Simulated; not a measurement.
Level of theory: DFT PBE, scalar-relativistic, plane waves, PAW. All cells share a 420 eV cutoff and Γ-centred k meshes spaced about 0.3 Å⁻¹ or finer (0.25 for metals, 2π included). No spin polarisation.

Relaxed forms of GaBiSe₄:

Cell 1.

```cif
data_structure
_symmetry_space_group_name_H-M 'P2/c'
_symmetry_Int_Tables_number 13
_cell_length_a 5.5867
_cell_length_b 10.7935
_cell_length_c 6.8765
_cell_angle_alpha 90.000
_cell_angle_beta 103.498
_cell_angle_gamma 90.000
_cell_volume 403.20
loop_
_atom_site_label
_atom_site_type_symbol
_atom_site_symmetry_multiplicity
_atom_site_Wyckoff_symbol
_atom_site_fract_x
_atom_site_fract_y
_atom_site_fract_z
_atom_site_occupancy
Ga1 Ga 2 f 0.50000 0.21991 0.75000 1
Bi1 Bi 2 e 0.00000 0.17625 0.25000 1
Se1 Se 4 g 0.79697 0.34489 0.97325 1
Se2 Se 4 g 0.67932 0.06572 0.54863 1
```

Cell 2.

```cif
data_structure
_symmetry_space_group_name_H-M 'P2/m'
_symmetry_Int_Tables_number 10
_cell_length_a 5.6230
_cell_length_b 4.2189
_cell_length_c 7.3823
_cell_angle_alpha 90.000
_cell_angle_beta 107.213
_cell_angle_gamma 90.000
_cell_volume 167.29
loop_
_atom_site_label
_atom_site_type_symbol
_atom_site_symmetry_multiplicity
_atom_site_Wyckoff_symbol
_atom_site_fract_x
_atom_site_fract_y
_atom_site_fract_z
_atom_site_occupancy
Ga1 Ga 1 a 0.00000 0.00000 0.00000 1
Bi1 Bi 1 f 0.00000 0.50000 0.50000 1
Se1 Se 2 n 0.27951 0.50000 0.92204 1
Se2 Se 2 m 0.75446 0.00000 0.66371 1
```

Question: Order them by Kohn–Sham gap, widest first, and say which is lowest in energy.

Answer: Gaps on the mesh: 0.52 eV for cell 1, none for cell 2. Lowest in energy is cell 1; cell 2 lies 24 meV/atom higher. The lowest form also has the widest gap. Counting Se atoms around Bi and Ga (those within 1.25 times the shortest such distance or 1.15 times the sum of covalent radii; a plus sign parts nearer from farther groups): cell 1 (P2/c, 33.6 Å³/atom) has Ga 4, Bi 2+4 and Se–Se pairs (shortest 2.42 Å); cell 2 (P2/m, 27.9 Å³/atom) has Ga 2+4, Bi 6 and Se–Se pairs (shortest 2.41 Å).

Gaps are read on each cell's k mesh and can be smaller between its points; Kohn–Sham gaps at this level usually fall short of measured ones, and a small gap can close altogether. The k mesh leaves some 4 meV/atom of noise in the energy of each metallic cell. No dispersion correction is applied, so the spacing and binding between layers, chains or molecules are poorly described (P2/c), and this can change margins and order among such cells. Spin–orbit coupling, which can matter for Bi, is left out. With atoms moved at random, cell 1 came back. Cell 2 had no clear such test and can be a saddle point. Some types were kept out of the candidates beforehand, so the set may lack a known form.

Cost: of two of the runs behind this (PBE cell relaxation; inputs of 6 to 12 atoms), the shorter took 2 min of wall time and the longer 5.2 min, on 1 to 4 threads of Intel Xeon at 2.7 GHz. Launch command of the longer: `dft run input.yaml --threads 1 --pin off --max-ram 2560MiB --backend cpu --events-out ev --progress --plain --runs-dir out`. The hosts were shared with other jobs. The program was a development build.
